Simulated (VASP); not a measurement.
A run of VASP 6.6.1:

The input INCAR:

```
SYSTEM = TiAl
PREC = Accurate
ENCUT = 520
EDIFF = 1E-7
ISMEAR = 1
SIGMA = 0.1
LREAL = .FALSE.
LASPH = .TRUE.
NELM = 100
ALGO = Fast
ISIF = 2
LWAVE = .FALSE.
LCHARG = .TRUE.
LDIPOL = .TRUE.
IDIPOL = 3
DIPOL = 0.5 0.5 0.497
GGA = PS
LELF = .TRUE.
LVHAR = .TRUE.
LVACPOTAV = .TRUE.
NBANDS = 40
```

Contents of KPOINTS:

```
regular mesh
0
G
  15 15 1
  0 0 0
```

File POSCAR:

```
TiAl
1.0
    2.8980720095      0.0000000000      0.0000000000
   -1.4490360048      2.5098039822      0.0000000000
    0.0000000000      0.0000000000     28.4342552129
Ti Al
4 4
Direct
    0.3333333333      0.6666666667      0.2110130881
    0.6666666667      0.3333333333      0.2861243799
    0.3333333333      0.6666666667      0.3699981801
    0.6666666667      0.3333333333      0.4474580700
    0.6666666667      0.3333333333      0.5441533430
    0.3333333333      0.6666666667      0.6251512055
    0.0000000000      1.0000000000      0.7062037848
    0.6666666667      0.3333333333      0.7882124116
```

Potentials or basis: VASP PAW PBE potentials, release 64 (Ti_sv, Al).

The run is started by

```console
$ cat potpaw_PBE.64/Ti_sv/POTCAR potpaw_PBE.64/Al/POTCAR > POTCAR
$ mpirun -np 1 vasp_std > vasp.out
```

Hardware: 1 thread of Intel(R) Xeon(R) Platinum 8488C (Sapphire Rapids), with other jobs on the host.

Problem. Estimate the wall time of this run.

Solution. It took 14 min on 1 thread of Intel(R) Xeon(R) Platinum 8488C (Sapphire Rapids), on a shared host, peak memory 0.45 GiB. Counts: scf iterations 57, k points 27.
